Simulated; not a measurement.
## What DFT gives for Rb$_{2}$PdBr$_{6}$

```
CELL_PARAMETERS angstrom
0.00000 5.18535 5.18535
5.18535 0.00000 5.18535
5.18535 5.18535 0.00000
ATOMIC_POSITIONS crystal
Pd 0.00000 0.00000 0.00000
Rb 0.25000 0.25000 0.25000
Rb 0.75000 0.75000 0.75000
Br 0.76000 0.24000 0.24000
Br 0.24000 0.76000 0.24000
Br 0.24000 0.76000 0.76000
Br 0.76000 0.24000 0.76000
Br 0.24000 0.24000 0.76000
Br 0.76000 0.76000 0.24000
```

Method: PBE, no spin polarisation; PAW, plane waves to 420 eV, 5×5×5 Γ-centred mesh, cold occupations (width 0.1338 eV), atoms fixed.

Q: Give the Bader charges.

A: Bader charges in e: Rb +0.85, Pd +0.62, Br -0.39. In the mean Rb gives up most and Br takes most.

Q: Metal or insulator? Give the gap.

A: The gap is 0.45 eV, indirect (the least direct gap found is 0.47 eV). A semilocal functional usually gives too small a gap.

Q: What do density and ELF say about some of the short contacts?

A: Pd–Br at 2.49 Å: least valence density 0.51 e/Å³ and ELF 0.33 there. Rb–Br at 3.67 Å: least valence density 0.05 e/Å³ and ELF 0.03 there, a closed-shell (ionic or weak) contact. Both are smooth PAW fields, read partly inside the augmentation spheres.

Q: What does the stress say?

A: The pressure is 1.5 GPa (compression positive), so with the atoms held at these fractions the cell would first expand.

Origin: a known structure type with other elements, at an estimated volume, so it need not be a known compound.

Time and hardware: the run behind this (9 atoms in its input) needed 82 s of wall time on one thread (processor not recorded). The program was a development build.
